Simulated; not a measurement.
An input:

```yaml
crystal:
  lattice:
    - [14.0, 0.0, 0.0]
    - [0.0, 14.4, 0.0]
    - [0.0, 0.0, 14.8]
  atoms:
    - { symbol: Cr, position: [0.5, 0.5, 0.5], spin: 6.0 }
  symmetry: { detect: false, time_reversal: true }
hamiltonian:
  xc: pbe
  pseudopotentials:
    kind: paw
    paw:
      Cr: "pseudopotentials/Cr.paw"
basis:
  ecutwfc: 420
  fft_grid_basis: typed
kpoints:
  mp_grid: { grid: [1, 1, 1], shift: [0, 0, 0] }
magnetization:
  spin_polarized: true
scf:
  occupations: { method: fermi_dirac, width: 0.01 }
```

Terminal output

```
Engine: dft, aarch64-unknown-linux-gnu
Pseudopotentials: kind: paw
Pseudopotential: Cr, paw, valence charge 14, recommended cutoff 420 eV (normal) 
Functional definition: PBE
  parameter kappa = 0.804
  parameter beta = 0.06672455060314922
  exchange = pbe_x(kappa = kappa, mu = beta*pi^2/3)
  correlation = pbe_c(beta = beta)
Crystal: 1 atoms, lattice volume = 2983.680 Å³
Basis set: ecut = 420 eV, 58327 PW (Γ)
Bands: 14, of which v1, the nominal top of the filled ones, is band 7 counted from 1 (6 counted from 0)
Symmetry: 1 space group operations
k-points: 1
Non-local potential: Cr, projectors of the file, l = 0: 3, l = 1: 2, l = 2: 3, l = 3: 1
PAW form: soft (Blöchl's): semilocal exchange-correlation on the pseudo side does not see the compensation charge
PAW one-centre angular grid: Cr, 590 points (default); XC on 64 Gauss nodes
Initial density: superposition of atomic densities (neutral atoms: chi_scale 0, normalization atom)
Starting moments: Σ|m| = 6 μB on 1 of 1 site
Initial wavefunctions: pseudopotential atomic-orbital guess
Functional: x = pbe(κ = 0.804, μ = 0.2195149727645171), c = pbe(β = 0.06672455060314922)
iter 1 solved again at ethr=1.79e-3 eV; its pass at ethr=3.10e-3 eV (dr2=2.51e-1 eV) is discarded
SCF iter   1: F=—  HF=-3373.680697 eV  |F-HF|=—  |Δ(HF+E_count)|=         —  Δρ=2.69e-3 (↑2.69e-3 ↓6.19e-5)  dr2=2.69e-1  dr2_m=5.15e-2  M=6.000 μB ∫|m|=6.018 μB  β_m=0.30  ethr=1.79e-3  ⟨swp⟩=1.0  Hψ=227  notcnv=0
Mixer restart at iter 1: flushing history
spin=Collinear: Resta preconditioning applied to the charge; magnetization (m = ρ↑ − ρ↓) channel mixes plain (no charge-response kernel on spin).
SCF iter   2: F=—  HF=-3373.630315 eV  |F-HF|=—  |Δ(HF+E_count)|=   5.04e-2  Δρ=2.98e-4 (↑2.98e-4 ↓2.80e-4)  dr2=8.96e-3  dr2_m=1.04e-3  M=6.000 μB ∫|m|=6.017 μB  β_m=0.31  ethr=1.79e-3  ⟨swp⟩=4.0  Hψ=62  notcnv=0
SCF iter   3: F=—  HF=-3373.629191 eV  |F-HF|=—  |Δ(HF+E_count)|=   1.12e-3  Δρ=1.66e-4 (↑1.63e-4 ↓1.66e-4)  dr2=2.88e-3  dr2_m=3.59e-4  M=6.000 μB ∫|m|=6.017 μB  β_m=0.50  ethr=6.40e-5  ⟨swp⟩=3.0  Hψ=73  notcnv=0
SCF iter   4: F=—  HF=-3373.629096 eV  |F-HF|=—  |Δ(HF+E_count)|=   9.45e-5  Δρ=3.33e-5 (↑3.33e-5 ↓1.75e-5)  dr2=4.92e-5  dr2_m=2.34e-6  M=6.000 μB ∫|m|=6.016 μB  β_m=0.61  ethr=2.06e-5  ⟨swp⟩=4.0  Hψ=68  notcnv=0
SCF iter   5: F=—  HF=-3373.629218 eV  |F-HF|=—  |Δ(HF+E_count)|=   1.22e-4  Δρ=3.07e-6 (↑3.07e-6 ↓2.23e-6)  dr2=5.43e-7  dr2_m=6.41e-8  M=6.000 μB ∫|m|=6.016 μB  β_m=0.69  ethr=3.52e-7  ⟨swp⟩=4.0  Hψ=70  notcnv=0  defer=3
SCF iter   6: F=—  HF=-3373.629255 eV  |F-HF|=—  |Δ(HF+E_count)|=   3.71e-5  Δρ=3.12e-6 (↑3.12e-6 ↓1.50e-7)  dr2=1.45e-7  dr2_m=6.32e-8  M=6.000 μB ∫|m|=6.016 μB  β_m=0.85  ethr=3.88e-9  ⟨swp⟩=3.0  Hψ=65  notcnv=0  defer=3
iter 7 met the thresholds in force, and the SCF goes on: an eigenvalue changes by 8.28 meV, over its tolerance of 0.50 meV (output.eigenvalues, Limitations)
SCF iter   7: F=-3373.629257 eV  HF=-3373.629257 eV  |F-HF|=1.46e-7  |Δ(HF+E_count)|=   1.41e-6  Δρ=4.26e-7 (↑4.26e-7 ↓4.99e-8)  dr2=1.31e-9  dr2_m=1.51e-9  M=6.000 μB ∫|m|=6.016 μB  β_m=0.88  ethr=7.14e-10  ⟨swp⟩=1.0  Hψ=91  notcnv=0
iter 8 met the thresholds in force, and the SCF goes on: an eigenvalue changes by 1.89 meV, over its tolerance of 0.50 meV (output.eigenvalues, Limitations)
SCF iter   8: F=-3373.629257 eV  HF=-3373.629257 eV  |F-HF|=1.53e-9  |Δ(HF+E_count)|=   1.48e-7  Δρ=1.26e-7 (↑1.26e-7 ↓9.04e-9)  dr2=2.08e-10  dr2_m=1.01e-10  M=6.000 μB ∫|m|=6.016 μB  β_m=1.00  ethr=9.37e-12  ⟨swp⟩=1.0  Hψ=84  notcnv=0
Mixer restart at iter 8: flushing history
iter 9 met the thresholds in force, and the SCF goes on: an eigenvalue changes by 0.11 meV, over its tolerance of 0.06 meV (output.eigenvalues, Limitations)
SCF iter   9: F=-3373.629257 eV  HF=-3373.629257 eV  |F-HF|=1.34e-9  |Δ(HF+E_count)|=   2.12e-9  Δρ=1.24e-7 (↑1.24e-7 ↓2.26e-8)  dr2=5.39e-10  dr2_m=7.69e-11  M=6.000 μB ∫|m|=6.016 μB  β_m=1.00  ethr=1.49e-12  ⟨swp⟩=1.0  Hψ=89  notcnv=0  κ⁻¹=1.0e0(r=1)
SCF iter  10: F=-3373.629257 eV  HF=-3373.629257 eV  |F-HF|=2.25e-10  |Δ(HF+E_count)|=  4.22e-10  Δρ=5.44e-8 (↑5.44e-8 ↓4.74e-9)  dr2=9.55e-11  dr2_m=1.73e-11  M=6.000 μB ∫|m|=6.016 μB  ethr=1.49e-12  ⟨swp⟩=1.0  Hψ=89  notcnv=0
SCF 1 converged in 10 iterations: F = -3373.629257 eV  dr2 = 9.55e-11
iteration 10: the least curvature of the free energy that was read at this close is 0.751 (0.902 in the run's own bands): not negative
the search or the solves at the SCF's close seem to have found levels that the self-consistency loop had missed (the run counts 1). By its estimate they hold under 1e-12 electrons; where the run keeps them, the occupations were computed again with them
SCF converged after 10 iterations
an eigenvalue changed by more than its tolerance at an iteration that met the thresholds in force, so the SCF went on 3 times, its first undamped step at iteration 8: the last check found none over its tolerance
Magnetization: 6.0000 μB (10.0000 up, 4.0000 down)
Absolute magnetization: 6.0163 μB (∫|ρ↑−ρ↓|, with the PAW one-centre terms)
Spin contamination: 0.0001 ħ² per cell (⟨S²⟩ above its minimum at these occupations)
Per-site moments (μB) at R_I (Å): [(5.9998838610533065, 5.775)]
Free energy (F): -3373.629257 eV
Harris-Foulkes:  -3373.629257 eV  (|F-HF|=2.25e-10)
Internal energy: -3373.629257 eV  (E = F + TS)
E sigma→0 (E₀):  -3373.629257 eV
Fermi energy:    -2.423617 eV
--- Per-component energies (eV) ---
  E_band       = -431.066061
  E_kinetic    = 344.507936
  E_local      = -3943.540901  (includes V_loc(G=0)·N_el)
  E_nonlocal   = 92.135179
  E_hartree    = 1752.032980
  E_xc         = -134.750649
  E_vxc        = -171.361192  (∫ρ·V_xc dr)
  E_paw        = -1206.112485  (= ΣΔE_a)
  E_vpaw       = -256.872711  (= ΣTr[D̂ρ^β])
  E_aug_tail   = 0.000379  (compensation charges beyond the density's cutoff)
  E_ewald      = -277.901696
  E_smearing   = -0.000000  (= −TS)
  E_closure    = 0.000000  (closes the sum)
  Σ components = -3373.629257   (vs F -3373.629257, Δ=0.00e0)
--- Band table (eV) ---
  k-point 0 ↑: bands = ["-74.6615", "-46.1280", "-46.1280", "-46.1280", "-4.3632", "-3.6191", "-3.6191", "-3.6191", "-3.6191", "-3.6191", "-1.1128", "-1.1115", "-1.1099", "-0.1633"]
  k-point 0 ↓: bands = ["-70.2670", "-41.7650", "-41.7649", "-41.7649", "-1.2442", "0.1782", "0.4337", "0.4341", "0.4396", "0.4397", "0.4398", "0.7318", "0.7677", "0.8020"]
```

Run time: the run behind this took 27 s (wall time) on 2 threads (processor not recorded). The program was a development build.
